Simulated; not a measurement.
The elements of this relaxed trial crystal are hidden behind letters.

```
lattice vectors (Å)
   8.1315    0.0000    0.0000
  -4.0657    7.0421    0.0000
   0.0000    0.0000    7.7768
fractional positions
X 0.0000 0.0000 0.6903
X 0.0000 0.0000 0.3097
X 0.0000 0.0000 0.0000
X 0.3333 0.6667 0.5000
Z 0.1296 0.8704 0.5000
Z 0.1296 0.2592 0.5000
Z 0.7408 0.8704 0.5000
Z 0.6667 0.3333 0.5000
```

The calculation used DFT PBE, scalar-relativistic, plane waves, PAW. Settings of the last relaxation (8-atom cell): 420 eV, 6×6×6 k points, Gaussian smearing of 0.10 eV, no spin polarisation.

| Item | Value |
| --- | --- |
| Space group | P-6m2 (No. 187) |
| Conventional cell | a = 8.131 Å, c = 7.777 Å |
| Volume per atom | 55.66 Å³ |
| Density | 0.93 g/cm³ |
| Formation energy | +0.05 eV/atom |
| Gap on the 6×6×6 mesh of the 8-atom cell | 0 eV (a metal) |

Energies are uncorrected and count from the elements' standard states at the same level.

Question: X is a p-block element of period 3 and Z is a p-block element of period 3. Which elements are they?

Answer: X = Al, Z = Cl, so the formula is AlCl. Density times volume gives a mean mass of 0.93 × 55.66/1.6605 = 31.2 u per atom, and this set has 31.2 u. Al on a site of symmetry 3m has 3 Cl at 2.35 Å, 1 Al at 2.41 Å, 1 Al at 2.96 Å, 4 Al at 4.82–4.92 Å and 3 Cl at 4.92 Å; Al on a site of symmetry -6m2 is surrounded by 2 Al at 2.41 Å; Cl on a site of symmetry mm2 is surrounded by 2 Al at 2.35 Å, 1 Al at 2.87 Å, 2 Cl at 3.16 Å and 2 Cl at 4.10 Å; 2 more sites not described. Swapping Al and Cl leaves the mass as it is, so only the distances can place them.

The cell is a metal run without spin; a magnetic state may lie lower. Symmetry constrained the relaxation, so the result can be a saddle point.

Wall times with 8 atoms in the input, where recorded: PBE single point, 6.3 s; PBE cell relaxation (2 runs), 87 s to 3.3 min each. They ran on one thread of Intel Xeon Platinum 8259CL (Skylake/Cascade Lake). Launch command: `dft run input.yaml --threads 1 --pin off --max-ram 2560MiB --backend cpu --events-out ev --progress --plain --runs-dir out`. This isn't a like-for-like benchmark. The hosts were shared with other jobs. The program was a development build.
